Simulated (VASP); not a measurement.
Set up this calculation in VASP 6.6.1, as the native input.

```yaml
Task: single point
Functional: PBE
Potentials_or_basis: VASP PAW PBE potentials, release 64 (In_d, Hg)
Cutoff: 520 eV
k_mesh: 9 × 9 × 6
Occupations: fermi-dirac, width 0.05 eV
Spin: no spin polarisation
Further_INCAR_settings: ALGO = Normal; EDIFF = 1e-07; NBANDS = 20
```

The structure of InHg lies in POSCAR:

```
InHg
1.0
    3.3187474300      0.0000000000      0.0000000000
   -1.6593737200      2.8741195800      0.0000000000
    0.0000000000      0.0000000000      5.0212436400
In Hg
1 1
Direct
    0.6666666700      0.3333333300      0.0000000000
    0.0000000000      0.0000000000      0.5000000000
```

The cell was built by a generator and needn't be a form met in nature.

One way to write it, as run:

INCAR

```
SYSTEM = InHg
PREC = Accurate
ENCUT = 520
EDIFF = 1E-7
ISMEAR = -1
SIGMA = 0.05
LREAL = .FALSE.
LASPH = .TRUE.
NELM = 100
ALGO = Normal
ISIF = 2
LWAVE = .FALSE.
LCHARG = .FALSE.
GGA = PE
NBANDS = 20
```

KPOINTS

```
regular mesh
0
G
  9 9 6
  0 0 0
```

Potentials or basis: VASP PAW PBE potentials, release 64 (In_d, Hg).

Run with:

```bash
$ cat potpaw_PBE.64/In_d/POTCAR potpaw_PBE.64/Hg/POTCAR > POTCAR
$ mpirun -np 1 vasp_std > vasp.out
```

It gave:

```json
{"Pressure": "5.2 GPa", "Band gap on the k mesh": "none (metal or under the smearing width)"}
```

Run time: 28 s on 1 thread of Intel(R) Xeon(R) 6975P-C (Granite Rapids), on a shared host, peak memory 0.2 GiB.
